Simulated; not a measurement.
Method: DFT PBE, scalar-relativistic, plane waves, PAW. Cutoff 420 eV, Γ-centred meshes of about 0.25 Å⁻¹ or finer for metals and 0.3 Å⁻¹ for insulators (2π included), Gaussian smearing. No spin polarisation.

This relaxed ScAl3N4 cell comes from a structure search over trial cells.

```
Sc Al N
1.0
     6.48316    0.00000    0.00000
     0.00000    5.60991    0.00000
     0.00000    0.00000    5.06468
Sc Al N
2 6 8
Direct
  0.00000 0.83657 0.99082
  0.50000 0.16343 0.49083
  0.00000 0.17878 0.50489
  0.50000 0.82122 0.00489
  0.25029 0.33778 0.00451
  0.75029 0.66222 0.50451
  0.24971 0.66222 0.50451
  0.74971 0.33778 0.00451
  0.00000 0.19564 0.88131
  0.00000 0.84138 0.41864
  0.23414 0.34399 0.38015
  0.76587 0.34399 0.38015
  0.50000 0.80436 0.38131
  0.50000 0.15862 0.91865
  0.73413 0.65601 0.88015
  0.26587 0.65601 0.88015
```

Question: Is this structure dynamically stable?

Answer: As far as tested, yes. The phonons at Γ show no imaginary mode. After random moves of the atoms it relaxes back. Other q points weren't tested. The optical modes at Γ run from 179 to 745 cm⁻¹ without the long-range field that lifts LO modes in polar insulators. Around Sc lie 4 N at 2.08–2.17 Å, 1 N at 2.90 Å and 12 Al at 3.11–3.25 Å; Al on a site of symmetry m has 4 N at 1.89–1.94 Å, 4 Sc at 3.12–3.24 Å, 8 Al at 3.14–3.32 Å and 1 N at 3.16 Å; Al on a site of symmetry 1 is surrounded by 4 N at 1.90–1.95 Å, 4 Sc at 3.11–3.25 Å, 7 Al at 3.12–3.25 Å and 1 N at 3.16 Å; around N on a site of symmetry m lie 3 Al at 1.91 Å and 1 Sc at 2.09 Å; 2 more sites not described.

Wall time of the runs, where recorded: PBE cell relaxation (16 atoms), 71 s on one thread; PBE phonon run, 4.6 min on 3 threads. They ran on Intel Xeon 6975P-C (Granite Rapids). Launch command of the longer: `dft run input.yaml --threads 3 --pin off --max-ram 7680MiB --backend cpu --events-out ev --progress --plain --runs-dir out`. Each time covers all that its run computed. The hosts were shared with other jobs. The program was a development build.
